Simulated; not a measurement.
The elements of this relaxed trial crystal are hidden behind letters.

```
lattice vectors (Å)
   0.0000    2.8313    2.8313
   2.8313    0.0000    2.8313
   2.8313    2.8313    0.0000
fractional positions
X 0.2500 0.2500 0.2500
Z 0.0000 0.0000 0.0000
```

All numbers below come from DFT PBE, scalar-relativistic, plane waves, PAW. Plane waves to 420 eV, an 8×8×8 mesh through Γ for the 2-atom cell and 0.02 eV Gaussian smearing; no spin polarisation.

```
Space group                              : F-43m (No. 216)
Conventional cell                        : a = 5.663 Å
Volume per atom                          : 22.70 Å³
Density                                  : 5.00 g/cm³
Formation energy                         : −0.361 eV/atom
Gap on the 8×8×8 mesh of the 2-atom cell : 2.03 eV
```

Energies are uncorrected and count from the elements' standard states at the same level.

Q: X is an s-block element of period 2 and Z is a p-block element of period 5. Which elements are they?

A: X = Be, Z = Te, so the formula is BeTe, here in the zinc blende type. Density times volume gives a mean mass of 5.00 × 22.70/1.6605 = 68.4 u per atom, and this set has 68.3 u. Among the elements that the hints allow, noble gases aside, only these give it. Be has 4 Te at 2.45 Å; Te has 4 Be at 2.45 Å.

Spin–orbit coupling, which can matter for Te, is left out. Kohn–Sham gaps at this level usually fall short of measured ones. The missing spin–orbit coupling can work the other way here. A later test with randomly moved atoms came back to the same energy, though modes that don't fit the test's cell weren't probed.

Wall times with 2 atoms in the input, where recorded: PBE single point, 3 s; PBE cell relaxation (2 runs), 5.2 to 19 s each. They ran on one thread of Arm Neoverse V2. Launch command: `dft run input.yaml --threads 1 --pin off --max-ram 2560MiB --backend cpu --events-out ev --progress --plain --runs-dir out`. Each time covers all that its run computed. The hosts were shared, and the program was a development build.
